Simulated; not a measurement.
**Bands of TiSe**

```
CELL_PARAMETERS angstrom
0.00000 2.87681 2.87681
2.87681 0.00000 2.87681
2.87681 2.87681 0.00000
ATOMIC_POSITIONS crystal
Ti 0.00000 0.00000 0.00000
Se 0.25000 0.25000 0.25000
```

Atom numbers follow the list: Ti1, Se2.

The structure comes from a relaxation in the same program, started in the zincblende type, and has space group F-43m. Whether it is a known phase or the ground state wasn't checked.

Computed with DFT, PBE, all-electron LAPW, Dirac equation with spin-orbit coupling.

Numerical set-up: a Γ-centred 11×11×11 k mesh, Fermi–Dirac smearing of 0.03 eV, basis error target 0.5 meV/atom, no spin polarisation.

Points in fractions of the reciprocal vectors of this cell: Γ (0, 0, 0), X (-0.5, -0.5, 0), U (-0.375, -0.375, 0.25), K (-0.375, 0, 0.375), L (0, 0, 0.5), W (-0.5, -0.25, 0.25). The path joins them by straight lines in the order Γ–X–U–K–Γ–L–W–X; legs that retrace an earlier one aren't tabulated. Energies are in eV from the Fermi level.

(1) Metal or insulator at this level of theory?

(2) Tabulate bands 38 to 45, counted from the lowest band of the run, along the path.

## Answers

(1) No gap opens: metallic or semimetallic.

(2) 
```json
{"k (1/Å)": "0.00", "point": "Γ", "band 38": "-4.07", "band 39": "-4.07", "band 40": "-4.07", "band 41": "0.12", "band 42": "0.12", "band 43": "0.12", "band 44": "0.12", "band 45": "0.95"}
{"k (1/Å)": "0.22", "point": "", "band 38": "-4.17", "band 39": "-4.05", "band 40": "-4.05", "band 41": "-0.02", "band 42": "-0.02", "band 43": "0.17", "band 44": "0.17", "band 45": "1.38"}
{"k (1/Å)": "0.44", "point": "", "band 38": "-4.16", "band 39": "-3.99", "band 40": "-3.99", "band 41": "-0.36", "band 42": "-0.36", "band 43": "0.30", "band 44": "0.30", "band 45": "2.21"}
{"k (1/Å)": "0.66", "point": "", "band 38": "-4.07", "band 39": "-3.89", "band 40": "-3.89", "band 41": "-0.73", "band 42": "-0.73", "band 43": "0.47", "band 44": "0.47", "band 45": "1.58"}
{"k (1/Å)": "0.87", "point": "", "band 38": "-3.97", "band 39": "-3.78", "band 40": "-3.78", "band 41": "-0.96", "band 42": "-0.96", "band 43": "0.61", "band 44": "0.61", "band 45": "0.74"}
{"k (1/Å)": "1.09", "point": "X", "band 38": "-3.93", "band 39": "-3.74", "band 40": "-3.74", "band 41": "-1.01", "band 42": "-1.01", "band 43": "0.35", "band 44": "0.35", "band 45": "0.67"}
{"k (1/Å)": "1.17", "point": "", "band 38": "-3.95", "band 39": "-3.76", "band 40": "-3.75", "band 41": "-1.01", "band 42": "-1.01", "band 43": "0.30", "band 44": "0.32", "band 45": "0.62"}
{"k (1/Å)": "1.25", "point": "", "band 38": "-4.01", "band 39": "-3.79", "band 40": "-3.79", "band 41": "-1.00", "band 42": "-1.00", "band 43": "0.24", "band 44": "0.26", "band 45": "0.55"}
{"k (1/Å)": "1.32", "point": "", "band 38": "-4.14", "band 39": "-3.81", "band 40": "-3.81", "band 41": "-0.99", "band 42": "-0.98", "band 43": "0.21", "band 44": "0.24", "band 45": "0.46"}
{"k (1/Å)": "1.40", "point": "", "band 38": "-4.32", "band 39": "-3.83", "band 40": "-3.83", "band 41": "-0.95", "band 42": "-0.94", "band 43": "0.23", "band 44": "0.26", "band 45": "0.37"}
{"k (1/Å)": "1.48", "point": "U", "band 38": "-4.52", "band 39": "-3.84", "band 40": "-3.84", "band 41": "-0.88", "band 42": "-0.88", "band 43": "0.27", "band 44": "0.29", "band 45": "0.31"}
{"k (1/Å)": "1.61", "point": "", "band 38": "-4.62", "band 39": "-3.88", "band 40": "-3.86", "band 41": "-0.84", "band 42": "-0.83", "band 43": "0.10", "band 44": "0.13", "band 45": "0.45"}
{"k (1/Å)": "1.75", "point": "", "band 38": "-4.71", "band 39": "-3.92", "band 40": "-3.89", "band 41": "-0.81", "band 42": "-0.81", "band 43": "-0.02", "band 44": "0.02", "band 45": "0.53"}
{"k (1/Å)": "1.88", "point": "", "band 38": "-4.71", "band 39": "-3.92", "band 40": "-3.89", "band 41": "-0.81", "band 42": "-0.81", "band 43": "-0.02", "band 44": "0.02", "band 45": "0.53"}
{"k (1/Å)": "2.01", "point": "", "band 38": "-4.62", "band 39": "-3.88", "band 40": "-3.86", "band 41": "-0.84", "band 42": "-0.83", "band 43": "0.10", "band 44": "0.13", "band 45": "0.45"}
{"k (1/Å)": "2.15", "point": "K", "band 38": "-4.52", "band 39": "-3.84", "band 40": "-3.84", "band 41": "-0.88", "band 42": "-0.88", "band 43": "0.27", "band 44": "0.29", "band 45": "0.31"}
{"k (1/Å)": "2.38", "point": "", "band 38": "-4.80", "band 39": "-3.87", "band 40": "-3.87", "band 41": "-0.43", "band 42": "-0.43", "band 43": "0.01", "band 44": "0.03", "band 45": "0.55"}
{"k (1/Å)": "2.61", "point": "", "band 38": "-4.39", "band 39": "-3.92", "band 40": "-3.92", "band 41": "-0.15", "band 42": "-0.14", "band 43": "0.27", "band 44": "0.29", "band 45": "0.60"}
{"k (1/Å)": "2.84", "point": "", "band 38": "-4.20", "band 39": "-3.98", "band 40": "-3.98", "band 41": "-0.13", "band 42": "-0.12", "band 43": "0.18", "band 44": "0.19", "band 45": "1.67"}
{"k (1/Å)": "3.07", "point": "", "band 38": "-4.17", "band 39": "-4.04", "band 40": "-4.04", "band 41": "0.02", "band 42": "0.03", "band 43": "0.12", "band 44": "0.13", "band 45": "1.40"}
{"k (1/Å)": "3.31", "point": "Γ", "band 38": "-4.07", "band 39": "-4.07", "band 40": "-4.07", "band 41": "0.12", "band 42": "0.12", "band 43": "0.12", "band 44": "0.12", "band 45": "0.95"}
{"k (1/Å)": "3.49", "point": "", "band 38": "-4.16", "band 39": "-4.05", "band 40": "-4.05", "band 41": "0.09", "band 42": "0.09", "band 43": "0.09", "band 44": "0.09", "band 45": "1.27"}
{"k (1/Å)": "3.68", "point": "", "band 38": "-4.16", "band 39": "-3.99", "band 40": "-3.99", "band 41": "0.04", "band 42": "0.04", "band 43": "0.04", "band 44": "0.05", "band 45": "1.66"}
{"k (1/Å)": "3.87", "point": "", "band 38": "-4.11", "band 39": "-3.93", "band 40": "-3.93", "band 41": "0.08", "band 42": "0.08", "band 43": "0.08", "band 44": "0.10", "band 45": "1.11"}
{"k (1/Å)": "4.06", "point": "", "band 38": "-4.08", "band 39": "-3.89", "band 40": "-3.89", "band 41": "0.22", "band 42": "0.22", "band 43": "0.23", "band 44": "0.24", "band 45": "0.54"}
{"k (1/Å)": "4.25", "point": "L", "band 38": "-4.06", "band 39": "-3.87", "band 40": "-3.87", "band 41": "0.30", "band 42": "0.30", "band 43": "0.33", "band 44": "0.33", "band 45": "0.35"}
{"k (1/Å)": "4.41", "point": "", "band 38": "-4.12", "band 39": "-3.91", "band 40": "-3.90", "band 41": "0.14", "band 42": "0.16", "band 43": "0.28", "band 44": "0.30", "band 45": "0.36"}
{"k (1/Å)": "4.56", "point": "", "band 38": "-4.34", "band 39": "-3.92", "band 40": "-3.90", "band 41": "-0.19", "band 42": "-0.18", "band 43": "0.16", "band 44": "0.19", "band 45": "0.41"}
{"k (1/Å)": "4.71", "point": "", "band 38": "-4.60", "band 39": "-3.91", "band 40": "-3.88", "band 41": "-0.57", "band 42": "-0.56", "band 43": "0.04", "band 44": "0.07", "band 45": "0.48"}
{"k (1/Å)": "4.87", "point": "", "band 38": "-4.74", "band 39": "-3.93", "band 40": "-3.90", "band 41": "-0.87", "band 42": "-0.87", "band 43": "-0.05", "band 44": "-0.01", "band 45": "0.56"}
{"k (1/Å)": "5.02", "point": "W", "band 38": "-4.73", "band 39": "-3.94", "band 40": "-3.92", "band 41": "-0.98", "band 42": "-0.98", "band 43": "-0.08", "band 44": "-0.04", "band 45": "0.61"}
{"k (1/Å)": "5.13", "point": "", "band 38": "-4.57", "band 39": "-3.93", "band 40": "-3.91", "band 41": "-0.99", "band 42": "-0.98", "band 43": "-0.06", "band 44": "-0.02", "band 45": "0.61"}
{"k (1/Å)": "5.24", "point": "", "band 38": "-4.31", "band 39": "-3.90", "band 40": "-3.87", "band 41": "-0.99", "band 42": "-0.99", "band 43": "0.01", "band 44": "0.04", "band 45": "0.61"}
{"k (1/Å)": "5.35", "point": "", "band 38": "-4.09", "band 39": "-3.85", "band 40": "-3.83", "band 41": "-1.00", "band 42": "-1.00", "band 43": "0.12", "band 44": "0.15", "band 45": "0.61"}
{"k (1/Å)": "5.46", "point": "", "band 38": "-3.97", "band 39": "-3.78", "band 40": "-3.77", "band 41": "-1.01", "band 42": "-1.01", "band 43": "0.26", "band 44": "0.28", "band 45": "0.63"}
{"k (1/Å)": "5.57", "point": "X", "band 38": "-3.93", "band 39": "-3.74", "band 40": "-3.74", "band 41": "-1.01", "band 42": "-1.01", "band 43": "0.35", "band 44": "0.35", "band 45": "0.67"}
```

Timing: the run behind this (2 atoms in its input) took 4.8 min (wall time) on one thread (processor not recorded). Command: `dft run input.yaml --threads 1 --pin off --max-ram 2048MiB --backend cpu --events-out ev --progress --plain --runs-dir out`. The program was a development build.
